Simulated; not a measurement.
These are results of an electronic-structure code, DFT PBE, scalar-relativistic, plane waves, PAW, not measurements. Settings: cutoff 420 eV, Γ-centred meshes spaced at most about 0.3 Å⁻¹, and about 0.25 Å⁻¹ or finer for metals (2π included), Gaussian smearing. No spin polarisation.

All energies are static (0 K, no zero-point motion).

Compare these two cells of NiH3, each relaxed at this level.

1.

```
Ni H
1.0
     7.13091    0.00000    0.00000
    -3.56545    6.17555    0.00000
     0.00000    0.00000    2.27960
Ni H
2 6
Cartesian
  3.5655 2.0585 0.5699
  0.0000 4.1170 1.7097
  2.5850 1.4925 1.7097
  4.5459 1.4925 1.7097
  3.5655 3.1906 1.7097
  0.9804 4.6831 0.5699
  -0.9804 4.6831 0.5699
  0.0000 2.9850 0.5699
```

2.

```
Ni H
1.0
     2.07980    1.20077    3.49788
    -2.07980    1.20077    3.49788
     0.00000   -2.40154    3.49788
Ni H
2 6
Cartesian
  0.0000 0.0000 5.2468
  0.0000 0.0000 0.0000
  -0.5276 -1.2008 4.3723
  1.3037 0.1435 4.3723
  -0.7761 1.0573 4.3723
  0.5276 1.2008 6.1213
  -1.3037 -0.1435 6.1213
  0.7761 -1.0573 6.1213
```

Question: Which is lower in energy, and by how much?

Answer: Cell 2 is lower, by 16 meV/atom. Cell 1 has space group P6_3/mmc (No. 194), 12.5 Å³/atom and no gap on its mesh; cell 2 has the AlF3 type, space group R-3c (No. 167), 6.6 Å³/atom and no gap. Counting H atoms around Ni (those within 1.25 times the shortest such distance or 1.15 times the sum of covalent radii), cell 1 and cell 2 both have Ni 6. Even the lower one lies +0.24 eV/atom against the reference forms of the elements (uncorrected), so neither is stable at this level. Origin: cell 1, reached from a Materials Project cell; cell 2, invented. The lowest form computed isn't among them: it has space group P-3m1 (No. 164), 5.4 Å³/atom and lies 68 meV/atom below the best shown.

For metals, differences of a few meV/atom aren't resolved. Weakly bound directions are ill-defined at this level, which has no dispersion term (P6_3/mmc), and this can change margins and order among such cells. With hydrogen, zero-point motion can shift such differences by 10 meV/atom or more. A magnetic state wasn't ruled out in cells without spin, among them P6_3/mmc, R-3c. Cells relaxed within their symmetry can be saddle points. Some types were kept out of the candidates beforehand, so the set may lack a known form.
